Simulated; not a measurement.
An input:

```yaml
crystal:
  lattice:
    - [-1.7540139848, 1.7540139848, 1.7540139848]
    - [1.7540139848, -1.7540139848, 1.7540139848]
    - [1.7540139848, 1.7540139848, -1.7540139848]
  atoms:
    - { symbol: Cd, position: [0.0, 0.0, 0.0] }
hamiltonian:
  xc: rpbe
  pseudopotentials:
    kind: paw
    paw:
      Cd: "pseudopotentials/Cd.paw"
basis:
  ecutwfc: 420
  fft_grid_basis: typed
kpoints:
  mp_grid: { grid: [13, 13, 13], shift: [0, 0, 0] }
magnetization:
  spin_polarized: false
scf:
  occupations: { method: fermi_dirac, width: 0.1 }
relax:
  max_steps: 60
  f_tol: 0.01
  cell: {}
```

and its output:

```
Engine: dft, aarch64-unknown-linux-gnu
Pseudopotentials: kind: paw
Pseudopotential: Cd, paw, valence charge 20, recommended cutoff 420 eV (normal) 
Functional definition: RPBE
  parameter kappa = 0.804
  parameter beta = 0.06672455060314922
  exchange = rpbe_x(kappa = kappa, mu = beta*pi^2/3)
  correlation = pbe_c(beta = beta)
Crystal: 1 atoms, lattice volume = 21.585 Å³
Basis set: ecut = 420 eV, 429 PW (Γ), exchange–correlation on 48×48×48 points (8 copies of the dense FFT grid, shifted against one another)
Bands: 14, of which v1, the nominal top of the filled ones, is band 10 counted from 1 (9 counted from 0)
Symmetry: 48 space group operations
Space group: Im-3m (ITA 229), of the structure as read, at distance tolerance 2.8e-5 Å
k-points: 84 of 2197
Non-local potential: Cd, projectors of the file, l = 0: 3, l = 1: 2, l = 2: 2, l = 3: 1
PAW form: soft (Blöchl's): semilocal exchange-correlation on the pseudo side does not see the compensation charge
PAW frozen core: Cd, regenerated for the run's functional, and the local potential with it (the file was generated under x = pbe(κ = 0.804, μ = 0.2195149727645171), c = pbe(β = 0.06672455060314922))
PAW one-centre angular grid: Cd, 590 points (default); XC on 64 Gauss nodes
Initial density: superposition of atomic densities (neutral atoms: chi_scale 0, normalization atom), corrected by the library's trained network
Initial wavefunctions: pseudopotential atomic-orbital guess
Functional: x = rpbe, c = pbe(β = 0.06672455060314922)
SCF iter   1: F=—  HF=-8262.595592 eV  |F-HF|=—  |Δ(HF+E_count)|=         —  Δρ=4.34e-3  dr2=3.25e-3  ethr=1.77e-3  ⟨swp⟩=5.0  Hψ=5896  notcnv=0
SCF iter   2: F=—  HF=-8262.594783 eV  |F-HF|=—  |Δ(HF+E_count)|=   8.09e-4  Δρ=1.43e-3  dr2=3.77e-4  ethr=1.62e-5  ⟨swp⟩=2.1  Hψ=2450  notcnv=0
SCF iter   3: F=—  HF=-8262.594699 eV  |F-HF|=—  |Δ(HF+E_count)|=   8.41e-5  Δρ=4.50e-4  dr2=2.15e-5  ethr=1.88e-6  ⟨swp⟩=2.2  Hψ=1655  notcnv=0
SCF iter   4: F=—  HF=-8262.594671 eV  |F-HF|=—  |Δ(HF+E_count)|=   2.80e-5  Δρ=5.24e-5  dr2=2.54e-7  ethr=1.07e-7  ⟨swp⟩=2.6  Hψ=1876  notcnv=0
iter 5 did not close the SCF: its close was put off for the readings that it lacked (scf_convergence_deferred on its scf_iter line)
SCF iter   5: F=-8262.594671 eV  HF=-8262.594671 eV  |F-HF|=1.09e-8  |Δ(HF+E_count)|=   2.04e-7  Δρ=8.25e-6  dr2=8.07e-9  ethr=1.27e-9  ⟨swp⟩=2.8  Hψ=2003  notcnv=0
SCF iter   6: F=-8262.594671 eV  HF=-8262.594671 eV  |F-HF|=2.66e-10  |Δ(HF+E_count)|=   1.17e-8  Δρ=2.14e-6  dr2=5.25e-10  ethr=4.03e-11  ⟨swp⟩=1.9  Hψ=3354  notcnv=0
SCF 1 converged in 6 iterations: F = -8262.594671 eV  dr2 = 5.25e-10
...
SCF 4 converged in 4 iterations: F = -8262.651063 eV  dr2 = 1.33e-8
relax step   4: F+E_penalty+E_count = -8262.65106295 eV  Δ(F+E_penalty+E_count) = -1.954e-5 eV  max|allowed force component| = 0.000e0 eV/Å  Δτ_max = 0.0000 Å  P = +0.007 GPa  Ω = 24.975 Å³  energy of the carried Pulay correction = -1.296e-3 eV  (4 SCF iters, dr2 threshold 6.02e-8 eV, accepted)
Initial wavefunctions: pseudopotential atomic-orbital guess (no wavefunctions were taken with the density)
iter 1 solved again at ethr=2.12e-8 eV; its pass at ethr=3.10e-3 eV (dr2=4.25e-6 eV) is discarded
SCF iter   1: F=—  HF=-8262.651998 eV  |F-HF|=—  |Δ(HF+E_count)|=         —  Δρ=3.06e-4  dr2=3.93e-6  ethr=2.12e-8  ⟨swp⟩=3.0  Hψ=8882  notcnv=0
SCF iter   2: F=—  HF=-8262.652011 eV  |F-HF|=—  |Δ(HF+E_count)|=   1.36e-5  Δρ=1.51e-4  dr2=9.73e-7  ethr=1.97e-8  ⟨swp⟩=2.5  Hψ=2051  notcnv=0
SCF iter   3: F=—  HF=-8262.652034 eV  |F-HF|=—  |Δ(HF+E_count)|=   2.31e-5  Δρ=3.51e-5  dr2=6.84e-8  ethr=4.87e-9  ⟨swp⟩=2.9  Hψ=1992  notcnv=0
SCF iter   4: F=—  HF=-8262.652034 eV  |F-HF|=—  |Δ(HF+E_count)|=   5.72e-8  Δρ=2.87e-6  dr2=1.34e-9  ethr=3.42e-10  ⟨swp⟩=2.1  Hψ=1682  notcnv=0
SCF iter   5: F=—  HF=-8262.652034 eV  |F-HF|=—  |Δ(HF+E_count)|=   1.32e-9  Δρ=6.06e-7  dr2=9.60e-11  ethr=6.71e-12  ⟨swp⟩=2.8  Hψ=2014  notcnv=0
SCF iter   6: F=-8262.652034 eV  HF=-8262.652034 eV  |F-HF|=0.00e0  |Δ(HF+E_count)|=  7.28e-11  Δρ=1.62e-7  dr2=6.57e-12  ethr=1.00e-12  ⟨swp⟩=4.9  Hψ=4317  notcnv=0
SCF 5 converged in 6 iterations: F = -8262.652034 eV  dr2 = 6.57e-12
relax step   5: F+E_penalty+E_count = -8262.65203446 eV  Δ(F+E_penalty+E_count) = -9.715e-4 eV  max|allowed force component| = 0.000e0 eV/Å  Δτ_max = 0.0000 Å  P = -0.011 GPa  Ω = 24.975 Å³  stress off target by 1.13e-2 GPa  SCF on the basis re-selected at this cell (its energy is not comparable with the rows above)  (6 SCF iters)
basis re-selected at this cell: Δ(F+E_penalty+E_count) = -9.715e-4 eV, ΔP = -0.019 GPa vs the last step (what re-selecting the basis moved, of the pressure what is left beyond the Pulay correction that the steps carried, after the strain that the cell walked since its last selection, with what the two solves' SCF thresholds leave and, on support functions, any second-order correction that the steps lacked; it is no measure of the basis error at this ecutwfc). This SCF's stress stands 1.13e-2 GPa from its target on what of the cell is left free (relax.cell.stress_tol is 5.00e-2 GPa) and its largest allowed force component is 0.00e0 eV/Å (relax.f_tol is 1.00e-2 eV/Å): within both
SCF converged after 6 iterations
Free energy (F): -8262.652034 eV
Harris-Foulkes:  -8262.652034 eV  (|F-HF|=0.00e0)
Internal energy: -8262.638527 eV  (E = F + TS)
E sigma→0 (E₀):  -8262.645281 eV
Entropy (-TS):   -0.013507 eV (-13.507 meV/atom)
Fermi energy:    12.258002 eV
--- Per-component energies (eV) ---
  E_band       = -437.033785
  E_kinetic    = 504.239059
  E_local      = -3156.756598  (includes V_loc(G=0)·N_el)
  E_nonlocal   = 31.185882
  E_hartree    = 1472.262735
  E_xc         = -176.836125
  E_vxc        = -221.258116  (∫ρ·V_xc dr)
  E_paw        = -4090.749317  (= ΣΔE_a)
  E_vpaw       = -538.969366  (= ΣTr[D̂ρ^β])
  E_aug_tail   = 0.000014  (compensation charges beyond the density's cutoff)
  E_ewald      = -2845.871998
  E_core_change = -0.112180  (= ΣΔE_core)
  E_smearing   = -0.013507  (= −TS)
  E_closure    = 0.000000  (closes the sum)
  Σ components = -8262.652034   (vs F -8262.652034, Δ=0.00e0)
--- Forces (eV/Å), atoms counted from 1 ---
  atom   1  Cd    -0.00000000    -0.00000000    -0.00000000
  max |Σ_I F_I| component: 1.31e-31 eV/Å
--- Stress (GPa, compression-positive) ---
       -0.011262      -0.000000      -0.000000
       -0.000000      -0.011262       0.000000
       -0.000000       0.000000      -0.011262
  P = ⅓ Tr σ = -0.0113 GPa (-0.113 kbar)
--- Relaxed structure (4 steps of the walk, 4 accepted, 1 SCFs on fresh bases) ---
  F+E_penalty+E_count = -8262.65203446 eV   max|allowed force component| = 0.000e0 eV/Å   (the final SCF, on the basis selected at the relaxed cell)
  cell:  # Å, volume = 24.9746 Å³
    - [-1.841392428147574, 1.841392428147574, 1.841392428147574]
    - [1.841392428147574, -1.841392428147574, 1.841392428147574]
    - [1.841392428147574, 1.841392428147574, -1.841392428147574]
  atoms:
    - { symbol: Cd, position: [0.0, 0.0, 0.0] }
```

Timing: the RPBE relaxation behind this needed 3.6 s of wall time on 2 threads (processor not recorded). The program was a development build.
